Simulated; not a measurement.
A relaxed cell of ScAl2N3 is given with its symmetry left out. The cell was found from a structure generator's guess, not taken from experiment.

Method: DFT PBE, scalar-relativistic, plane waves, PAW. Cutoff 420 eV, Γ-centred mesh, Gaussian smearing, no spin polarisation.

```
Sc Al N
1.0
     2.99644    0.00000    0.00000
    -1.49822    2.59499    0.00000
     0.00000    0.00000    7.30746
Sc Al N
1 2 3
Direct
  0.00000 0.00000 0.50000
  0.66667 0.33333 0.83953
  0.33333 0.66667 0.16047
  0.33333 0.66667 0.68399
  0.66667 0.33333 0.31601
  0.00000 0.00000 0.00000
```

Energies over the elements count from the elements' standard structures at the same level (N₂ as a molecule), with no fitted energy shifts.

(1) Find its symmetry and describe it.

(2) What is its formation energy per atom?

(3) Is it a metal?

Results:

(1) P-3m1 (No. 164), with Sc and Al ordered on rock salt sites. Conventional cell: a = 2.996 Å, c = 7.307 Å. Sc has 6 N at 2.19 Å, 6 Sc at 3.00 Å and 6 Al at 3.02 Å; Al has 6 N at 2.07–2.09 Å, 9 Al at 2.91–3.00 Å and 3 Sc at 3.02 Å; N on a site of symmetry 3m has 3 Al at 2.07 Å and 3 Sc at 2.19 Å; around N on a site of symmetry -3m lie 6 Al at 2.09 Å.

(2) −1.350 eV/atom.

(3) No, the gap on the 12×12×4 mesh is 1.07 eV.

The last run used a 12×12×4 mesh (in the run's order of axes) for its 6-atom cell and Gaussian smearing of 0.02 eV. Kohn–Sham gaps at this level usually fall short of measured ones. Symmetry constrained the relaxation, so the result can be a saddle point. Another cell of ScAl2N3 relaxed alike, in Cmc2_1, lies 88 meV/atom lower, so this cell isn't the stable form at this level.

Wall-clock times, where recorded: PBE single point (6 atoms), 0.94 s; PBE cell relaxation (4 runs, 6 to 12 atoms), 2.4 to 60 s each. They ran on one thread of Intel Xeon 6975P-C (Granite Rapids). Launch command: `dft run input.yaml --threads 1 --pin off --max-ram 2560MiB --backend cpu --events-out ev --progress --plain --runs-dir out`. This isn't a like-for-like benchmark. The hosts were shared, and the program was a development build.
